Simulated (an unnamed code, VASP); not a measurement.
One calculation of InO, two programs

```
CELL_PARAMETERS angstrom
3.29888 0.00000 0.00000
-1.64944 2.85691 0.00000
0.00000 0.00000 16.00000
ATOMIC_POSITIONS crystal
In 0.00000 0.00000 0.53303
O 0.66667 0.33333 0.46697
```

Change from the starting cell: species swapped into a sheet of the SnN type.

Alike in both runs: task single point; functional PBE; k mesh 6 × 6 × 1; occupations gaussian, width 0.1 eV; no spin polarisation.

|  | VASP | unnamed code |
| --- | --- | --- |
| version | VASP 6.6.1 | unnamed code |
| potentials or method | VASP PAW PBE potentials, release 64 (In_d, O) | scalar-relativistic, plane waves, PAW |
| plane-wave cutoff (eV) | 520 | 420 |
| valence electrons in the cell | 19 | 19 |

VASP gave:

```
gap on the k mesh at the Fermi level (eV) : none
rms of the force components (eV/Å)        : 0.898
```

Q: What did the unnamed code give for the same quantities?

A: gap on the k mesh at the Fermi level (eV): none; rms of the force components (eV/Å): 0.917.

Atom by atom the forces differ by 0.019 eV/Å (rms over components). A gap of «none» marks a metal or a gap that the smearing closes. The unnamed code warned: «slab_cell_height_set».

Caveats: the k mesh is coarse (spacing up to 0.37 Å⁻¹), so the values aren't converged; an odd number of electrons without spin polarisation forces a metal; a magnetic or distorted state may lie lower.

How long it took:

|  | VASP | unnamed code |
| --- | --- | --- |
| wall time | not given | 1.7 s |
| run on | 1 core | 1 thread |
| processor | AMD EPYC 7R13 (Zen 3) | Intel Xeon 6975P-C (Granite Rapids) |
| launch command | `mpirun -np 1 vasp_std > vasp.out` | `dft run input.yaml --threads 1 --pin off --max-ram 2048MiB --backend cpu --events-out ev --progress --plain --runs-dir out` |

Each run was timed once on a shared host, so it is rough. A run may also have computed things that aren't shown. The unnamed code was a development build. These times show the scale of the cost.
